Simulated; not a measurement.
# GeSe: levels at named points, part 3 of 3

Aim: the band edges of GeSe at several levels of theory, all at one geometry, and what each level costs.

DFT PBE+D3(BJ), scalar-relativistic, plane waves, PAW. Steps at another level of theory say so in their titles or inputs.

## (6) The run at PBE+D3(BJ), spin-orbit coupling

Contents of input.yaml:

```yaml
crystal:
  lattice:
    - [10.962217357, 0.0, 0.0]
    - [0.0, 3.8785741874, 0.0]
    - [0.0, 0.0, 4.4256704417]
  atoms:
    - { symbol: Ge, position: [0.1232970263, 0.25, 0.1138629737] }
    - { symbol: Ge, position: [0.3767029737, 0.75, 0.6138629737] }
    - { symbol: Ge, position: [0.6232970263, 0.25, 0.3861370263] }
    - { symbol: Ge, position: [0.8767029737, 0.75, 0.8861370263] }
    - { symbol: Se, position: [0.3547006647, 0.25, 0.0021652034] }
    - { symbol: Se, position: [0.1452993353, 0.75, 0.5021652034] }
    - { symbol: Se, position: [0.8547006647, 0.25, 0.4978347966] }
    - { symbol: Se, position: [0.6452993353, 0.75, 0.9978347966] }
basis:
  ecutwfc: 420
kpoints:
  mp_grid: { grid: [4, 8, 6] }
  band_path:
    path:
      - [0.0, 0.0, 0.0]
      - [0.5, 0.0, 0.0]
      - [0.5, 0.5, 0.0]
      - [0.0, 0.5, 0.0]
      - [0.0, 0.0, 0.5]
      - [0.5, 0.0, 0.5]
      - [0.5, 0.5, 0.5]
      - [0.0, 0.5, 0.5]
      - [0.0, 0.0, 0.34375]
      - [0.0, 0.0, -0.067708]
    npoints: 1
hamiltonian:
  xc: pbe
  dispersion: d3bj
scf:
  occupations: { method: gaussian, width: 0.02 }
  n_extra_bands: 14
output:
  eigenvalues: true
magnetization:
  noncollinear: true
  spin_orbit: true
```

Started as:

```console
$ dft run input.yaml --threads 4 --pin off --max-ram 10240MiB --backend cpu --events-out ev --progress --plain --runs-dir out
```

What it wrote:

```text
Warning: RAYON_NUM_THREADS=4 ignored (pool sized by the plan → 4); use --threads N
scf.n_extra_bands = 14 over 120 filled bands (N_el = 120.0): the run solves 134 bands
Engine: dft, x86_64-unknown-linux-gnu
Pseudopotentials: kind: paw_fr
Pseudopotential: Ge, paw_fr, valence charge 14, recommended cutoff 420 eV (normal), Ge.paw#standard-fr
Pseudopotential: Se, paw_fr, valence charge 16, recommended cutoff 420 eV (normal), Se.paw#standard-fr
Functional definition: PBE
  parameter kappa = 0.804
  parameter beta = 0.06672455060314922
  exchange = pbe_x(kappa = kappa, mu = beta*pi^2/3)
  correlation = pbe_c(beta = beta)
non-collinear run that drives no moment, with spin-orbit: no starting moment large enough to seed its density (crystal.atoms[].spin), no starting occupations that ask for one, no magnetisation constraint and no magnetic field, so the semilocal B_xc is pinned to zero
Crystal: 8 atoms, lattice volume = 188.170 Å³
Basis set: ecut = 420 eV, 3699 PW (Γ)
Bands: 134, of which v1, the nominal top of the filled ones, is band 120 counted from 1 (119 counted from 0)
Symmetry: 8 space group operations + 8 with time reversal
Magnetic group: BNS 62.442 (UNI 540), of the structure as read, at distance tolerance 5.7e-5 Å
k-points: 60 of 192
Projection manifold: j_resolved (fully-relativistic pseudo-atomic orbitals)
Non-local potential: Ge, projectors of the file, l = 0: 2, l = 1: 4, l = 2: 6, l = 3: 2
Non-local potential: Se, projectors of the file, l = 0: 2, l = 1: 4, l = 2: 6, l = 3: 2
PAW form: soft (Blöchl's): semilocal exchange-correlation on the pseudo side does not see the compensation charge
PAW one-centre angular grid: Ge, 590 points (default); XC on 64 Gauss nodes
PAW one-centre angular grid: Se, 590 points (default); XC on 96 Gauss nodes
Initial density: superposition of atomic densities (chi_scale 0.1, normalization cell, long waves kept (reshape's long-wave potential 0.02 eV rms))
Initial wavefunctions: pseudopotential atomic-orbital guess
Functional: x = pbe(κ = 0.804, μ = 0.2195149727645171), c = pbe(β = 0.06672455060314922)
SCF iter   1: F=—  HF=-39062.924256 eV  |F-HF|=—  |Δ(HF+E_count)|=         —  Δρ=3.55e-2  dr2=3.34e0  dr2_m=0.00e0 (ungated)  ethr=3.10e-3  |M|=0.00e0 ∫|m|=0.00e0 μB  |m|>n=0.0e0 m-floor=0.0e0 τ_xc=0.0e0  β_m=0.30  ⟨swp⟩=5.8  Hψ=16059  notcnv=0
preconditioner: auto → Resta (q_TF=auto, 2.531 Å⁻¹)  ε∞=5.4  [insulator: Δε(μ)=0.381 eV  Ē_g=8.130 eV  σ=0.020 eV  W_gap=1.00  n_scr=56 (ndim 8)  ℏωp=17.1 eV  f_vac=0.000  D(μ)=0.00/eV (n_scr^D=0)  ε∞_Penn≈5.4]
spin=Noncollinear: Resta preconditioning applied to the charge; magnetization (m_x, m_y, m_z) channels mix plain (no charge-response kernel on spin).
SCF iter   2: F=—  HF=-39062.317436 eV  |F-HF|=—  |Δ(HF+E_count)|=   6.07e-1  Δρ=2.33e-2  dr2=1.25e0  dr2_m=0.00e0 (ungated)  ethr=2.79e-3  |M|=0.00e0 ∫|m|=0.00e0 μB  |m|>n=0.0e0 m-floor=0.0e0 τ_xc=0.0e0  β_m=0.51  ⟨swp⟩=2.0  Hψ=4988  notcnv=0  defer=464
SCF iter   3: F=—  HF=-39061.972712 eV  |F-HF|=—  |Δ(HF+E_count)|=   3.45e-1  Δρ=7.55e-3  dr2=8.64e-2  dr2_m=0.00e0 (ungated)  ethr=1.04e-3  |M|=0.00e0 ∫|m|=0.00e0 μB  |m|>n=0.0e0 m-floor=0.0e0 τ_xc=0.0e0  β_m=0.60  ⟨swp⟩=2.1  Hψ=4753  notcnv=0  defer=464
SCF iter   4: F=—  HF=-39061.959436 eV  |F-HF|=—  |Δ(HF+E_count)|=   1.33e-2  Δρ=2.07e-3  dr2=9.13e-3  dr2_m=0.00e0 (ungated)  ethr=7.20e-5  |M|=0.00e0 ∫|m|=0.00e0 μB  |m|>n=0.0e0 m-floor=0.0e0 τ_xc=0.0e0  β_m=0.73  ⟨swp⟩=2.2  Hψ=5628  notcnv=0  defer=464
SCF iter   5: F=—  HF=-39061.960776 eV  |F-HF|=—  |Δ(HF+E_count)|=   1.34e-3  Δρ=4.87e-4  dr2=4.78e-4  dr2_m=0.00e0 (ungated)  ethr=7.61e-6  |M|=0.00e0 ∫|m|=0.00e0 μB  |m|>n=0.0e0 m-floor=0.0e0 τ_xc=0.0e0  β_m=0.87  ⟨swp⟩=2.3  Hψ=5494  notcnv=0  defer=464
SCF iter   6: F=—  HF=-39061.961165 eV  |F-HF|=—  |Δ(HF+E_count)|=   3.89e-4  Δρ=1.74e-4  dr2=4.80e-5  dr2_m=0.00e0 (ungated)  ethr=3.98e-7  |M|=0.00e0 ∫|m|=0.00e0 μB  |m|>n=0.0e0 m-floor=0.0e0 τ_xc=0.0e0  β_m=0.76  ⟨swp⟩=2.0  Hψ=6908  notcnv=0  defer=464
SCF iter   7: F=—  HF=-39061.961050 eV  |F-HF|=—  |Δ(HF+E_count)|=   1.15e-4  Δρ=5.97e-5  dr2=5.55e-6  dr2_m=0.00e0 (ungated)  ethr=4.00e-8  |M|=0.00e0 ∫|m|=0.00e0 μB  |m|>n=0.0e0 m-floor=0.0e0 τ_xc=0.0e0  β_m=0.88  ⟨swp⟩=2.0  Hψ=7601  notcnv=0  defer=464
SCF iter   8: F=—  HF=-39061.961057 eV  |F-HF|=—  |Δ(HF+E_count)|=   7.25e-6  Δρ=1.21e-5  dr2=2.56e-7  dr2_m=0.00e0 (ungated)  ethr=4.62e-9  |M|=0.00e0 ∫|m|=0.00e0 μB  |m|>n=0.0e0 m-floor=0.0e0 τ_xc=0.0e0  β_m=0.94  ⟨swp⟩=2.0  Hψ=7388  notcnv=0  defer=464
SCF iter   9: F=-39061.961057 eV  HF=-39061.961057 eV  |F-HF|=1.50e-8  |Δ(HF+E_count)|=   3.51e-7  Δρ=2.81e-6  dr2=1.34e-8  dr2_m=0.00e0 (ungated)  ethr=8.33e-11  |M|=0.00e0 ∫|m|=0.00e0 μB  |m|>n=0.0e0 m-floor=0.0e0 τ_xc=0.0e0  ⟨swp⟩=8.1  Hψ=14619  notcnv=0
WARN: dispersion: an atom stands within reach of a switch of its C6 between two reference coordination numbers of its element: through that C6 alone, e_disp changes by 0.025 eV or more while the distances to its neighbours run over a stretch of 0.05 Å that contains this geometry (sites counted from 0 in the run's list of atoms or, in a supercell that it derives, in that cell's: here a list of 8) — site 0 (Ge): coordination number 3.237 (about 3.03 to 3.45 with every neighbour 0.05 Å farther or nearer), switch near 3.408 between the references 2.919 (weight 0.79) and 3.897 (weight 0.21), e_disp changing by some 0.03 eV; site 1 (Ge): coordination number 3.237 (about 3.03 to 3.45 with every neighbour 0.05 Å farther or nearer), switch near 3.408 between the references 2.919 (weight 0.79) and 3.897 (weight 0.21), e_disp changing by some 0.03 eV; site 2 (Ge): coordination number 3.237 (about 3.03 to 3.45 with every neighbour 0.05 Å farther or nearer), switch near 3.408 between the references 2.919 (weight 0.79) and 3.897 (weight 0.21), e_disp changing by some 0.03 eV; site 3 (Ge): coordination number 3.237 (about 3.03 to 3.45 with every neighbour 0.05 Å farther or nearer), switch near 3.408 between the references 2.919 (weight 0.79) and 3.897 (weight 0.21), e_disp changing by some 0.03 eV; some 0.12 eV in sum. This is how the published method behaves, and the energy and the forces stay consistent. Where you compare this geometry's total energy with another's, compare their components.e_disp too, and, where the geometries are yours to choose, keep both on one side of the switch, which a site's coordination number tells: a relaxation that ends in reach of it can search the other side under relax.adjacent_minimum: search, except where no move that the cell, the constraints and the symmetry allow carries the atom there
SCF 1 converged in 9 iterations: F = -39061.961057 eV  dr2 = 1.34e-8
NSCF: frozen V_eff on 10 k-points
SCF converged after 9 iterations
Magnetization: |M| = 0.0000 μB,  M = (+0.0000, +0.0000, +0.0000) μB
Absolute magnetization: 0.0000 μB (∫|m|)
  site 0: m = (+0.0000, +0.0000, +0.0000) μB, |m| = 0.0000 μB  (R = 1.07 Å)
  site 1: m = (+0.0000, +0.0000, +0.0000) μB, |m| = 0.0000 μB  (R = 1.07 Å)
  site 2: m = (+0.0000, +0.0000, +0.0000) μB, |m| = 0.0000 μB  (R = 1.07 Å)
  site 3: m = (+0.0000, +0.0000, +0.0000) μB, |m| = 0.0000 μB  (R = 1.07 Å)
  site 4: m = (+0.0000, +0.0000, +0.0000) μB, |m| = 0.0000 μB  (R = 1.07 Å)
  site 5: m = (+0.0000, +0.0000, +0.0000) μB, |m| = 0.0000 μB  (R = 1.07 Å)
  site 6: m = (+0.0000, +0.0000, +0.0000) μB, |m| = 0.0000 μB  (R = 1.07 Å)
  site 7: m = (+0.0000, +0.0000, +0.0000) μB, |m| = 0.0000 μB  (R = 1.07 Å)
Free energy (F): -39061.961057 eV
Harris-Foulkes:  -39061.961057 eV  (|F-HF|=1.50e-8)
Internal energy: -39061.961057 eV  (E = F + TS)
E sigma→0 (E₀):  -39061.961057 eV
Fermi energy:    8.681179 eV
--- Per-component energies (eV) ---
  E_band       = -2113.028220
  E_kinetic    = 910.318527
  E_local      = -18937.442785  (includes V_loc(G=0)·N_el)
  E_nonlocal   = -724.106131
  E_hartree    = 8813.998794
  E_xc         = -717.451276
  E_vxc        = -647.986103  (∫ρ·V_xc dr)
  E_paw        = -15708.222711  (= ΣΔE_a)
  E_vpaw       = -341.809586  (= ΣTr[D̂ρ^β])
  E_aug_tail   = -0.001245  (compensation charges beyond the density's cutoff)
  E_ewald      = -12696.189844
  E_disp       = -2.864385  (pairwise vdW)
  E_smearing   = -0.000000  (= −TS)
  E_closure    = 0.000000  (closes the sum)
  Σ components = -39061.961057   (vs F -39061.961057, Δ=0.00e0)
--- Band table (eV; the first three rows and the last of 60) ---
  k-point 0: bands = ["-39.7755", "-39.7755", "-39.7754", "-39.7754", "-39.7754", "-39.7754", "-39.7753", "-39.7753", "-39.7419", "-39.7419", "-39.7418", "-39.7418", "-39.7418", "-39.7418", "-39.7417", "-39.7417", "-38.8890", "-38.8890", "-38.8890", "-38.8890", "-38.8889", "-38.8889", "-38.8888", "-38.8888", "-38.8602", "-38.8602", "-38.8602", "-38.8602", "-38.8600", "-38.8600", "-38.8600", "-38.8600", "-38.8456", "-38.8456", "-38.8456", "-38.8456", "-38.8454", "-38.8454", "-38.8454", "-38.8454", "-16.5995", "-16.5995", "-16.5991", "-16.5991", "-16.5983", "-16.5983", "-16.5978", "-16.5978", "-16.5685", "-16.5685", "-16.5675", "-16.5675", "-16.5659", "-16.5659", "-16.5648", "-16.5648", "-16.0229", "-16.0229", "-16.0222", "-16.0222", "-16.0213", "-16.0213", "-16.0207", "-16.0207", "-15.9983", "-15.9983", "-15.9964", "-15.9964", "-15.9954", "-15.9954", "-15.9928", "-15.9928", "-15.9807", "-15.9807", "-15.9798", "-15.9798", "-15.9781", "-15.9781", "-15.9766", "-15.9766", "-6.0474", "-6.0474", "-5.6694", "-5.6694", "-4.7472", "-4.7472", "-4.1654", "-4.1654", "0.3191", "0.3191", "0.9185", "0.9185", "2.4574", "2.4574", "2.7526", "2.7526", "3.0113", "3.0113", "4.6043", "4.6043", "4.7792", "4.7792", "4.9261", "4.9261", "5.0188", "5.0188", "5.4638", "5.4638", "6.1661", "6.1661", "6.5243", "6.5243", "6.8773", "6.8773", "7.2468", "7.2468", "7.4899", "7.4899", "8.1210", "8.1210", "9.0334", "9.0334", "10.9574", "10.9574", "10.9913", "10.9913", "11.0044", "11.0044", "11.3041", "11.3041", "11.6673", "11.6673", "11.8389", "11.8389"]
  k-point 1: bands = ["-39.7755", "-39.7755", "-39.7754", "-39.7754", "-39.7754", "-39.7754", "-39.7753", "-39.7753", "-39.7419", "-39.7419", "-39.7418", "-39.7418", "-39.7418", "-39.7418", "-39.7418", "-39.7418", "-38.8890", "-38.8890", "-38.8890", "-38.8890", "-38.8889", "-38.8889", "-38.8889", "-38.8889", "-38.8602", "-38.8602", "-38.8602", "-38.8602", "-38.8600", "-38.8600", "-38.8600", "-38.8600", "-38.8456", "-38.8456", "-38.8456", "-38.8456", "-38.8454", "-38.8454", "-38.8454", "-38.8454", "-16.5994", "-16.5994", "-16.5990", "-16.5990", "-16.5984", "-16.5984", "-16.5979", "-16.5979", "-16.5684", "-16.5684", "-16.5675", "-16.5675", "-16.5657", "-16.5657", "-16.5648", "-16.5648", "-16.0229", "-16.0229", "-16.0221", "-16.0221", "-16.0215", "-16.0215", "-16.0208", "-16.0208", "-15.9981", "-15.9981", "-15.9965", "-15.9965", "-15.9950", "-15.9950", "-15.9928", "-15.9928", "-15.9806", "-15.9806", "-15.9798", "-15.9798", "-15.9781", "-15.9781", "-15.9767", "-15.9767", "-5.9222", "-5.9222", "-5.5513", "-5.5513", "-4.7455", "-4.7455", "-4.2159", "-4.2159", "-0.0639", "-0.0639", "0.7855", "0.7855", "1.6511", "1.6511", "2.3265", "2.3265", "3.2022", "3.2022", "4.8748", "4.8748", "5.1472", "5.1472", "5.3733", "5.3733", "5.5479", "5.5479", "5.6317", "5.6317", "6.2589", "6.2589", "6.8109", "6.8109", "6.9111", "6.9111", "7.1216", "7.1216", "7.6445", "7.6445", "8.0616", "8.0616", "9.0936", "9.0936", "10.3398", "10.3398", "10.8721", "10.8721", "10.9911", "10.9911", "11.2404", "11.2404", "11.3138", "11.3138", "12.0191", "12.0191"]
  k-point 2: bands = ["-39.7755", "-39.7755", "-39.7754", "-39.7754", "-39.7754", "-39.7754", "-39.7754", "-39.7754", "-39.7419", "-39.7419", "-39.7419", "-39.7419", "-39.7418", "-39.7418", "-39.7418", "-39.7418", "-38.8890", "-38.8890", "-38.8890", "-38.8890", "-38.8889", "-38.8889", "-38.8889", "-38.8889", "-38.8602", "-38.8602", "-38.8602", "-38.8602", "-38.8600", "-38.8600", "-38.8600", "-38.8600", "-38.8456", "-38.8456", "-38.8456", "-38.8456", "-38.8455", "-38.8455", "-38.8454", "-38.8454", "-16.5992", "-16.5992", "-16.5988", "-16.5988", "-16.5986", "-16.5986", "-16.5981", "-16.5981", "-16.5681", "-16.5681", "-16.5676", "-16.5676", "-16.5654", "-16.5654", "-16.5648", "-16.5648", "-16.0228", "-16.0228", "-16.0220", "-16.0220", "-16.0219", "-16.0219", "-16.0211", "-16.0211", "-15.9975", "-15.9975", "-15.9966", "-15.9966", "-15.9942", "-15.9942", "-15.9929", "-15.9929", "-15.9804", "-15.9804", "-15.9800", "-15.9800", "-15.9779", "-15.9779", "-15.9771", "-15.9771", "-5.5807", "-5.5807", "-5.2273", "-5.2273", "-4.8331", "-4.8331", "-4.4180", "-4.4180", "-0.4898", "-0.4898", "0.4794", "0.4794", "0.5968", "0.5968", "1.4963", "1.4963", "3.6974", "3.6974", "5.2092", "5.2092", "5.5630", "5.5630", "5.9489", "5.9489", "6.2511", "6.2511", "6.3195", "6.3195", "6.3842", "6.3842", "6.7762", "6.7762", "6.8869", "6.8869", "7.6682", "7.6682", "7.7552", "7.7552", "8.3286", "8.3286", "9.3328", "9.3328", "9.6482", "9.6482", "9.8847", "9.8847", "10.4649", "10.4649", "10.5257", "10.5257", "11.2491", "11.2491", "11.3237", "11.3237"]
  k-point 59: bands = ["-39.7754", "-39.7754", "-39.7754", "-39.7754", "-39.7753", "-39.7753", "-39.7753", "-39.7753", "-39.7419", "-39.7419", "-39.7419", "-39.7419", "-39.7418", "-39.7418", "-39.7418", "-39.7418", "-38.8888", "-38.8888", "-38.8888", "-38.8888", "-38.8888", "-38.8888", "-38.8888", "-38.8888", "-38.8602", "-38.8602", "-38.8602", "-38.8602", "-38.8600", "-38.8600", "-38.8600", "-38.8600", "-38.8456", "-38.8456", "-38.8456", "-38.8456", "-38.8453", "-38.8453", "-38.8453", "-38.8453", "-16.5988", "-16.5988", "-16.5988", "-16.5988", "-16.5978", "-16.5978", "-16.5978", "-16.5978", "-16.5671", "-16.5671", "-16.5671", "-16.5671", "-16.5658", "-16.5658", "-16.5658", "-16.5658", "-16.0218", "-16.0218", "-16.0218", "-16.0218", "-16.0207", "-16.0207", "-16.0207", "-16.0207", "-15.9980", "-15.9980", "-15.9980", "-15.9980", "-15.9944", "-15.9944", "-15.9944", "-15.9944", "-15.9789", "-15.9789", "-15.9789", "-15.9789", "-15.9768", "-15.9768", "-15.9768", "-15.9768", "-4.3916", "-4.3916", "-4.3916", "-4.3916", "-4.3882", "-4.3882", "-4.3882", "-4.3882", "0.4082", "0.4082", "0.4082", "0.4082", "0.4358", "0.4358", "0.4358", "0.4358", "3.5648", "3.5648", "3.5648", "3.5648", "3.5966", "3.5966", "3.5966", "3.5966", "4.3227", "4.3227", "4.3227", "4.3227", "4.4188", "4.4188", "4.4188", "4.4188", "6.7859", "6.7859", "6.7859", "6.7859", "6.8746", "6.8746", "6.8746", "6.8746", "10.8577", "10.8577", "10.8577", "10.8577", "10.9050", "10.9050", "10.9050", "10.9050", "13.1623", "13.1623", "13.1623", "13.1623", "13.1913", "13.1913"]
```

It took 43 s on 4 threads of AMD EPYC 9R45 (Zen 5), shared host; peak memory 3 GiB.

Levels at named points, in eV from the top of the last band filled by count:

```csv
point,band 118,band 119,band 120,band 121,band 122,band 123
Γ,-0.84,-0.21,-0.21,0.70,0.70,2.63
X,-0.46,-0.46,-0.46,2.33,2.33,2.33
S,-1.50,-1.50,-1.50,1.43,1.43,1.43
Y,-1.19,-1.19,-1.19,1.08,1.08,1.08
Z,-0.40,-0.40,-0.40,1.20,1.20,1.20
U,-0.55,-0.55,-0.55,1.25,1.25,1.25
R,-1.46,-1.46,-1.46,2.53,2.53,2.53
T,-1.51,-1.51,-1.51,2.81,2.81,2.81
top*,-0.53,0.00,0.00,0.97,0.97,1.36
bottom*,-0.91,-0.21,-0.21,0.70,0.70,2.51
```

* Points where the relaxation's level has its edges, typed into the path; another level's edges can lie beside them.

## (7) The ladder

```
                          level  k mesh  gap (eV)  least direct gap (eV)              top at            bottom at  CPU time (s)
                     PBE+D3(BJ)   4×8×6      0.72                   0.94  (0.00, 0.00, 0.34)  (0.00, 0.00, -0.07)            24
PBE+D3(BJ), spin-orbit coupling   4×8×6      0.70                   0.91  (0.00, 0.00, 0.34)  (0.00, 0.00, -0.07)           170
```

Gaps are by band count over the mesh and the named points; a gap of 0 means that the bands overlap or touch.

## (8) Summary of results

What follows sums up all 3 parts. Changes of volume or cell count from the first structure of part 1.

| quantity | value |
| --- | --- |
| relaxed cell | a = 10.962 Å, b = 3.879 Å, c = 4.426 Å, α = 90.00°, β = 90.00°, γ = 90.00° |
| space group (0.01 Å) | Pnma (No. 62) |
| volume | 23.52 Å³/atom |
| gap, PBE+D3(BJ) | 0.72 eV, indirect |
| gap, PBE+D3(BJ), spin-orbit coupling | 0.70 eV, indirect |

**Reading.** The relaxed volume is 4.2 % larger than at the start. The shape changed too: the edges of the input's cell moved by +1.5, -2.1, +4.9 %. The gap runs from 0.70 eV (PBE+D3(BJ), spin-orbit coupling) to 0.72 eV (PBE+D3(BJ)). PBE+D3(BJ), spin-orbit coupling took about 7 times the CPU time of PBE+D3(BJ), on unlike meshes where the table says so. The log warns that the dispersion term switches its coefficients with the atoms' coordination near these geometries, so kinks or extra dips may come from it and not from the bonding.

The gaps are Kohn-Sham values of a semilocal functional, not quasiparticle or optical gaps. Such gaps usually fall short of the measured ones.
